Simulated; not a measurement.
**La2O3-type Ac₂O₃**

The computed numbers are results of PBE, scalar-relativistic (no spin polarisation) in a plane-wave PAW code at 600 eV, 6×6×4 k-mesh, Gaussian smearing of 0.05 eV. The datasets are the program's generated set soft_2.

```yaml
crystal:
  lattice:
    - [4.09983, 0.00000, 0.00000]
    - [-2.04992, 3.55056, 0.00000]
    - [0.00000, 0.00000, 6.38239]
  atoms:
    - { symbol: Ac, position: [0.33333, 0.66667, 0.24679] }
    - { symbol: Ac, position: [0.66667, 0.33333, 0.75321] }
    - { symbol: O, position: [0.00000, 0.00000, 0.00000] }
    - { symbol: O, position: [0.33333, 0.66667, 0.64348] }
    - { symbol: O, position: [0.66667, 0.33333, 0.35652] }
```

The compound is reported in the structure type of the start.

Problem. Which orbitals make up the states within about 0.6 eV of each band edge?

Solution. Valence edge: O 2p 85 %. Conduction edge: Ac 6d 66 %, O 2p 13 %, Ac 5f 11 %. Shares are among the projected shells; the gap is 3.50 eV.

Density of states (tetrahedra, averaged over 0.4 eV; states/eV per cell of 5 atoms; energy in eV from the Fermi level; projections on Löwdin-orthogonalised atomic orbitals, summed over sites):

```
    E  total  O 2p  Ac 6d  Ac 5f  Ac 6p  Ac 7s
-4.85    0.0   0.0    0.0    0.0    0.0    0.0
-4.45    1.1   0.7    0.2    0.0    0.0    0.1
-4.05    4.5   3.1    0.9    0.2    0.1    0.2
-3.65    8.5   6.1    1.6    0.3    0.2    0.2
-3.25    7.9   5.9    1.2    0.3    0.3    0.2
-2.85    5.2   4.1    0.6    0.2    0.2    0.0
-2.45    5.8   4.7    0.5    0.3    0.2    0.0
-2.05   11.0   9.3    0.5    0.6    0.5    0.0
-1.65    0.9   0.8    0.0    0.0    0.0    0.0
-1.25    0.0   0.0    0.0    0.0    0.0    0.0
-0.85    0.0   0.0    0.0    0.0    0.0    0.0
-0.45    0.0   0.0    0.0    0.0    0.0    0.0
-0.05    0.0   0.0    0.0    0.0    0.0    0.0
 0.35    0.0   0.0    0.0    0.0    0.0    0.0
 0.75    0.0   0.0    0.0    0.0    0.0    0.0
 1.15    0.0   0.0    0.0    0.0    0.0    0.0
 1.55    0.0   0.0    0.0    0.0    0.0    0.0
 1.95    0.0   0.0    0.0    0.0    0.0    0.0
 2.35    1.7   0.2    1.1    0.2    0.0    0.1
 2.75    2.6   0.4    1.5    0.5    0.0    0.2
 3.15    2.1   0.3    1.1    0.4    0.0    0.2
 3.55    4.6   0.5    2.7    0.9    0.1    0.2
 3.95    3.6   0.4    1.9    0.8    0.1    0.3
```

Formal charges Ac³⁺, O²⁻ balance and leave closed shells on every ion, so a band insulator is expected, and the gap is 3.50 eV.

Crossing the gap moves an electron from the anion's filled p shell to the metal's empty orbitals, as in ionic insulators.

Semilocal functionals underestimate band gaps, commonly by a third or more. For elements this heavy, spin–orbit coupling would shift levels and gaps; it isn't included here.

Run time: the PBE single point behind this (5 atoms in its input) took 38 s of wall time on 4 threads of AMD EPYC 7R43 (Zen 3), with a peak memory of 0.96 GiB. Command: `dft run input.yaml --threads 4 --pin off --max-ram 8192MiB --backend cpu --events-out ev --progress --plain --runs-dir out`. The host was shared, so the time is rough. The program was a development build.
